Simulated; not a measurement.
**Trial structures of KZnCl3**

KZnCl3 was placed in 7 structures, borrowed from other compounds or built from prototypes, and relaxed with PBEsol and then r2SCAN+rVV10, symmetry kept. Energies are static, from a final single point; gaps are the least over its mesh and special points. No spin polarisation and no zero-point or thermal terms; whether a cell exists isn't addressed.

```tsv
start	ends in	volume (Å³/atom)	energy, r2SCAN+rVV10 (meV/atom)	gap, r2SCAN+rVV10 (eV)	shaken (PBEsol)
cubic perovskite	Pm-3m	23.08	15	2.32	returns (10 atoms)
NaNbO3 type (No. 161)	R-3c	22.85	8	2.72	not tested
NaNbO3 type (No. 148)	R-3	25.32	41	4.87	not tested
NaFeF3 type (No. 63)	Cmcm	22.33	0	4.07	not tested
KZnF3 type (No. 221)	Pm-3m	23.09	15	2.31	returns (10 atoms)
BiSbTe3 type (No. 160)	R3m	23.33	289	1.56	not tested
SrTiO3 type (No. 140)	I4/mcm	22.77	5	2.87	not tested
```
Energies count from the lowest cell; the last column tells what a randomly displaced small cell does when relaxed without symmetry, which tests only the distortions that fit it.

The two lowest cells, from NaFeF3 type (No. 63) and SrTiO3 type (No. 140), differ by 5 meV an atom, too little for a functional to decide. Other structures, not tried here, could lie lower.

The start from cubic perovskite relaxes into the same structure as KZnF3 type (No. 221).

The cells in order of energy (the first three):
- NaFeF3 type (No. 63): Cmcm, 22.33 Å³ an atom. K has 8 Cl at 3.10–3.18 Å; Zn has 6 Cl at 2.46–2.49 Å; Cl has 2 Zn at 2.46 Å and 2 K at 3.10 Å; Cl has 2 Zn at 2.49 Å and 3 K at 3.14–3.18 Å.
- SrTiO3 type (No. 140): I4/mcm, 22.77 Å³ an atom. K is surrounded by 8 Cl at 3.15–3.37 Å; Zn is surrounded by 6 Cl at 2.43–2.51 Å; Cl is surrounded by 2 Zn at 2.43 Å and 2 K at 3.15 Å; Cl is surrounded by 2 Zn at 2.51 Å and 4 K at 3.37 Å.
- NaNbO3 type (No. 161): R-3c, 22.85 Å³ an atom. K is surrounded by 9 Cl at 3.11–3.43 Å; Zn is surrounded by 6 Cl at 2.45 Å; Cl is surrounded by 2 Zn at 2.45 Å and 3 K at 3.11–3.43 Å.

The lowest symmetric cell:
```xyz
10
Lattice="1.8409 -6.4215 0.0000 1.8409 6.4215 0.0000 0.0000 0.0000 9.4428" Properties=species:S:1:pos:R:3 pbc="T T T"
K     1.8409    3.1752    7.0821
K     1.8409   -3.1752    2.3607
Zn    0.0000    0.0000    0.0000
Zn    0.0000    0.0000    4.7214
Cl    1.8409   -5.7414    7.0821
Cl    1.8409    5.7414    2.3607
Cl    1.8409    1.6229    0.4097
Cl    1.8409   -1.6229    9.0331
Cl    1.8409    1.6229    4.3117
Cl    1.8409   -1.6229    5.1311
```

Wall-clock times with 5 to 10 atoms in the input: r2SCAN+rVV10 single point (7 runs), 8.6 to 43 s each; PBEsol relaxation (9 runs), 8.4 to 60 s each; r2SCAN+rVV10 relaxation (7 runs), 19 s to 2.7 min each. They ran on 2 to 4 threads of Arm Neoverse V1 or Arm Neoverse V2. Launch command of the longest: `dft run input.yaml --threads 2 --pin off --max-ram 2211MiB --backend cpu --events-out ev --progress --plain --runs-dir out`. This isn't a like-for-like benchmark. The hosts were shared, and the program was a development build.
